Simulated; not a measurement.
An input:

```yaml
crystal:
  lattice:
    - [-3.544227036, 3.1533198753, 1.4400077512]
    - [3.1533198753, -3.544227036, 1.4400077512]
    - [3.0032834634, 3.0032834634, -2.155954932]
  atoms:
    - { symbol: As, position: [0.0335656455, 0.9664343545, 1.0] }
    - { symbol: As, position: [0.7164343545, 0.2835656455, 0.5] }
hamiltonian:
  xc: r2scan
  pseudopotentials:
    kind: paw
    paw:
      As: "pseudopotentials/As.paw"
basis:
  ecutwfc: 500
  fft_grid_basis: typed
kpoints:
  mp_grid: { grid: [16, 16, 10], shift: [0, 0, 0] }
magnetization:
  spin_polarized: false
scf:
  occupations: { method: fermi_dirac, width: 0.1 }
  lower_state_search: "off"
output:
  stress: true
```

Terminal output

```
Engine: dft, x86_64-unknown-linux-gnu
Pseudopotentials: kind: paw
Pseudopotential: As, paw, valence charge 15, recommended cutoff 500 eV (meta_gga) 
Functional definition: r2SCAN
  parameter k0 = 0.174
  parameter k1 = 0.065
  parameter a1 = 4.9479
  exchange = r2scan_x(k0 = k0, k1 = k1, a1 = a1)
  correlation = r2scan_c
Crystal: 2 atoms, lattice volume = 52.286 Å³
Basis set: ecut = 500 eV, 1337 PW (Γ), exchange–correlation on 160×160×144 points (64 copies of the dense FFT grid, shifted against one another)
Bands: 19, of which v1, the nominal top of the filled ones, is band 15 counted from 1 (14 counted from 0)
Symmetry: 4 space group operations
Space group: C2/c (ITA 15), of the structure as read, at distance tolerance 3.7e-5 Å
k-points: 690 of 2560
Non-local potential: As, projectors of the file, l = 0: 2, l = 1: 2, l = 2: 3, l = 3: 1
PAW form: soft (Blöchl's): semilocal exchange-correlation on the pseudo side does not see the compensation charge
PAW frozen core: As, regenerated for the run's functional (the file was generated under x = pbe(κ = 0.804, μ = 0.2195149727645171), c = pbe(β = 0.06672455060314922))
PAW one-centre angular grid: As, 590 points (default); XC on 160 Gauss nodes
Initial density: superposition of atomic densities (neutral atoms: chi_scale 0, normalization atom), corrected by the library's trained network
Initial wavefunctions: pseudopotential atomic-orbital guess
Functional: x = r2scan, c = r2scan; τ floored in thin density (d = 2e-4 eV/Å³)
SCF iter   1: F=-9728.779752 eV  HF=-9728.780774 eV  |F-HF|=1.02e-3  |Δ(HF+E_count)|=         —  Δρ=2.89e-3  dr2=3.26e-3  dr2_τ=2.14e-3  ethr=1.77e-3  ⟨swp⟩=5.1  Hψ=63383  notcnv=0
SCF iter   2: F=-9728.780078 eV  HF=-9728.787449 eV  |F-HF|=7.37e-3  |Δ(HF+E_count)|=   6.67e-3  Δρ=1.43e-3  dr2=8.23e-4  dr2_τ=1.96e-5  ethr=1.09e-5  ⟨swp⟩=2.0  Hψ=34480  notcnv=0  defer=20
SCF iter   3: F=-9728.783811 eV  HF=-9728.783793 eV  |F-HF|=1.82e-5  |Δ(HF+E_count)|=   3.66e-3  Δρ=3.83e-4  dr2=6.73e-5  dr2_τ=1.42e-6  ethr=2.74e-6  ⟨swp⟩=2.0  Hψ=26503  notcnv=0  defer=20
SCF iter   4: F=-9728.783838 eV  HF=-9728.783838 eV  |F-HF|=3.93e-7  |Δ(HF+E_count)|=   4.52e-5  Δρ=6.26e-5  dr2=2.97e-6  dr2_τ=7.22e-8  ethr=2.24e-7  ⟨swp⟩=2.0  Hψ=23476  notcnv=0  defer=20
SCF iter   5: F=-9728.783839 eV  HF=-9728.783839 eV  |F-HF|=2.07e-7  |Δ(HF+E_count)|=   8.26e-7  Δρ=2.13e-5  dr2=4.23e-7  dr2_τ=7.79e-9  ethr=9.90e-9  ⟨swp⟩=3.0  Hψ=23732  notcnv=0  defer=20
SCF iter   6: F=-9728.783839 eV  HF=-9728.783839 eV  |F-HF|=2.68e-9  |Δ(HF+E_count)|=   3.41e-8  Δρ=5.40e-6  dr2=2.38e-8  dr2_τ=1.77e-10  ethr=3.33e-10  ⟨swp⟩=4.5  Hψ=40695  notcnv=0
SCF 1 converged in 6 iterations: F = -9728.783839 eV  dr2 = 2.38e-8
SCF converged after 6 iterations
Free energy (F): -9728.783839 eV
Harris-Foulkes:  -9728.783839 eV  (|F-HF|=2.68e-9)
Internal energy: -9728.764333 eV  (E = F + TS)
E sigma→0 (E₀):  -9728.774086 eV
Entropy (-TS):   -0.019505 eV (-9.753 meV/atom)
Fermi energy:    7.414837 eV
--- Per-component energies (eV) ---
  E_band       = -565.759036
  E_kinetic    = 201.117068
  E_local      = -3792.312537  (includes V_loc(G=0)·N_el)
  E_nonlocal   = -1340.743913
  E_hartree    = 2040.396937
  E_xc         = -146.242692
  E_vxc        = -166.089027  (∫ρ·V_xc dr)
  E_paw        = -3693.927969  (= ΣΔE_a)
  E_vpaw       = 442.484257  (= ΣTr[D̂ρ^β])
  E_aug_tail   = -0.000012  (compensation charges beyond the density's cutoff)
  E_vtau       = 8.996856  (kinetic-family band-sum trace: ∫τ·v_τ [+ j·A + Jᵃ·Aᵃ] dr)
  E_ewald      = -2994.136400
  E_core_change = -2.914816  (= ΣΔE_core)
  E_smearing   = -0.019505  (= −TS)
  E_closure    = 0.000000  (closes the sum)
  Σ components = -9728.783839   (vs F -9728.783839, Δ=0.00e0)
--- Stress (GPa, compression-positive) ---
       -6.692699      -0.898833      -0.398647
       -0.898833      -6.692699      -0.398647
       -0.398647      -0.398647      -5.212315
  P = ⅓ Tr σ = -6.1992 GPa (-61.992 kbar)
```

Command:

```sh
dft run input.yaml --threads 1 --pin off --max-ram 3584MiB --backend cpu --events-out ev --progress --plain --runs-dir out
```

On 1 thread of Intel(R) Xeon(R) Platinum 8259CL CPU @ 2.50GHz (Skylake/Cascade Lake) (shared host) this took about 120 s of wall time and 110 s of CPU time.
